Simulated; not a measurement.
# A series in volume ratio on AcBr₃

Plane-wave density functional theory, PAW datasets, Gaussian smearing 0.05 eV: equation of state, the given zero-pressure cell scaled in volume with shape and atoms relaxed. The results are calculated, by an electronic-structure code.

The cell before it is scaled or strained (space group P6_3/m, No. 176):
```
cell vectors (Å)
   8.0764     0.0000     0.0000
  -4.0382     6.9944     0.0000
   0.0000     0.0000     4.7105
atoms (fractions of the cell vectors)
Ac  0.33330  0.66670  0.25000
Ac  0.66670  0.33330  0.75000
Br  0.38240  0.29670  0.25000
Br  0.70330  0.08570  0.25000
Br  0.91430  0.61760  0.25000
Br  0.61760  0.70330  0.75000
Br  0.29670  0.91430  0.75000
Br  0.08570  0.38240  0.75000
```

Settings of every row: functional r2SCAN; exact exchange fraction 0; fraction rule fixed; exchange screening 0 Å⁻¹; dispersion D3(BJ)-ATM; spin treatment none; moment partition spheres; spin axis none; wave cutoff 600 eV; k mesh 4x4x6.

Atom hubbard u: 0 on all atoms.

Limits: no spin-orbit coupling, which matters for these elements.

| row | volume ratio | V (Å³/atom) | pressure (GPa) | energy above given cell (meV per atom) |
| --- | --- | --- | --- | --- |
| 1 | 0.96 | 31.931 | 1.26 | 4.95 |
| 2 | 0.98 | 32.596 | ? | ? |
| 3 | 1 | 33.261 | -0.03 | 0 |
| 4 | 1.02 | 33.927 | -0.56 | 1.21 |
| 5 | 1.04 | 34.592 | -1.03 | 4.51 |

Question: what pressure and energy above given cell should row 2 give?

Worked fit of pressure. Take u = (V_r/V)^(2/3) − 1 with V_r = 33.594 Å³ an atom, which is twice the finite (Eulerian) strain; such expansions in the strain, on which the Birch-Murnaghan equation of state is built, carry the rest volume and the bulk modulus. The shown rows have u = 0.03443, 0.00666, -0.00655, -0.01933. Least squares give pressure = −0.304 + 40.36 × u + 146.8 × u² GPa; a straight line predicts inner rows, each left out in turn, worse (root mean square 0.065 against 0.004 GPa). All shown rows lie on it to the printed digit. The pressure vanishes at u = 0.0073, or V = 33.23 Å³ an atom, and there the bulk modulus with shape and atoms relaxed is B = −V dP/dV = (2/3)(1 + u) dP/du = 28.6 GPa. The withheld row has u = 0.02031, so the fit gives −0.304 + 40.36 × (0.02031) + 146.8 × (0.02031)² = 0.58 GPa.

The calculation gave 0.59 GPa. The fit lies 0.01 GPa (0.44 % of the column's range) below it, one unit of the last digit.

Worked fit of energy above given cell. Take u = (V_r/V)^(2/3) − 1 with V_r = 33.594 Å³ an atom, which is twice the finite (Eulerian) strain; such expansions in the strain, on which the Birch-Murnaghan equation of state is built, carry the rest volume and the bulk modulus. The shown rows have u = 0.03443, 0.00666, -0.00655, -0.01933. Least squares give energy above given cell = 0.323 − 90.58 × u + 6532.8 × u² meV per atom; a straight line predicts inner rows, each left out in turn, worse (root mean square 2.9 against 0.027 meV per atom). The rows lie off it by 0.00, -0.01, 0.01, 0.00. Its lowest point lies at u = 0.0069, or V = 33.25 Å³ an atom, and the curvature there gives the bulk modulus with shape and atoms relaxed, B = (4/9)(1 + u)² E″(u)/V = 28.4 GPa. The withheld row has u = 0.02031, so the fit gives 0.323 − 90.58 × (0.02031) + 6532.8 × (0.02031)² = 1.18 meV per atom.

The calculation gave 1.16 meV per atom. The fit lies 0.02 meV per atom (0.4 % of the column's range) above it; its largest miss of a shown row is 0.01 meV per atom.

Run times: 5 of the runs behind this (inputs of 8 atoms) took 13 to 24 s of wall time each (median 22 s), on 8 threads of Arm Neoverse V2. Launch command: `dft run input.yaml --threads 8 --pin off --max-ram 12288MiB --backend cpu --events-out ev --progress --plain --runs-dir out`. The hosts were shared with other jobs. The program was a development build.
